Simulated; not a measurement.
# Tl4Te: from a guess to a relaxed structure

The calculation used an electronic-structure code, DFT PBE, scalar-relativistic, plane waves, PAW. Cutoff 420 eV, Gaussian smearing, Γ-centred meshes. Cell and atoms relax first on a coarse mesh, the cell is then made exact in the group found at 0.06 to 0.08 Å, and last on a converged mesh; the steps can't lower the symmetry of their start. No spin polarisation.

A trial structure of Tl4Te was built thus: random cell by space group and Wyckoff sites (R-3m, No. 166). Its size is a rough estimate.

```
Tl Te
1.0
     3.24486    1.87342    4.89965
    -3.24486    1.87342    4.89965
     0.00000   -3.74684    4.89965
Tl Te
4 1
Direct
  0.10413 0.10413 0.10413
  0.89587 0.89587 0.89587
  0.68170 0.68170 0.68170
  0.31830 0.31830 0.31830
  0.50000 0.50000 0.50000
```

Energies over the elements count from the elements' standard structures at the same level, with no fitted energy shifts.

Problem. What does it relax into?

Solution. The symmetry stays R-3m (No. 166). The volume per atom shrinks by 4.1 %, from 35.7 to 34.3 Å³. The shortest distance goes from 2.67 Å (Tl–Te) to 3.22 Å (Tl–Te). The ratio c/a of the conventional cell changes by a factor of 1.44. Conventional cell: a = 5.665 Å, c = 18.496 Å. Around Tl on its first site lie 3 Te at 3.46 Å and 11 Tl at 3.74–4.09 Å; around Tl on its second site lie 1 Te at 3.22 Å, 3 Tl at 3.28 Å, 6 Tl at 3.74–3.87 Å and 1 Tl at 4.09 Å; around Te lie 2 Tl at 3.22 Å and 6 Tl at 3.46 Å.

Space group R-3m:H (No. 166). a = 5.665 Å, b = 5.665 Å, c = 18.496 Å, α = 90.00°, β = 90.00°, γ = 120.00°
```csv
atom,site,symmetry,x,y,z
Tl,6c,3m,0.3333,0.6667,0.7716
Tl,6c,3m,0.0000,0.0000,0.6739
Te,3b,-3m,0.6667,0.3333,0.8333
```

Problem. How does it come out in energy, and is it a metal?

Solution. The energy over the elements is −0.12 eV/atom and the gap on the 6×6×6 mesh of the 5-atom cell is 0 eV (a metal).

A negative formation energy is needed for stability but isn't enough: competing phases decide.

The last run used Gaussian smearing of 0.10 eV. Spin–orbit coupling, which can matter for Te and Tl, is left out. The reference form of Te is held partly by dispersion forces, which this level lacks. A later test with randomly moved atoms came back to the same energy, though modes that don't fit the test's cell weren't probed.

Run times: of two of the runs behind this (PBE cell relaxation; inputs of 5 atoms), the shorter took 17 s of wall time and the longer 2.2 min, on one thread of Arm Neoverse V1. Launch command: `dft run input.yaml --threads 1 --pin off --max-ram 2560MiB --backend cpu --events-out ev --progress --plain --runs-dir out`. The hosts were shared, and the program was a development build.
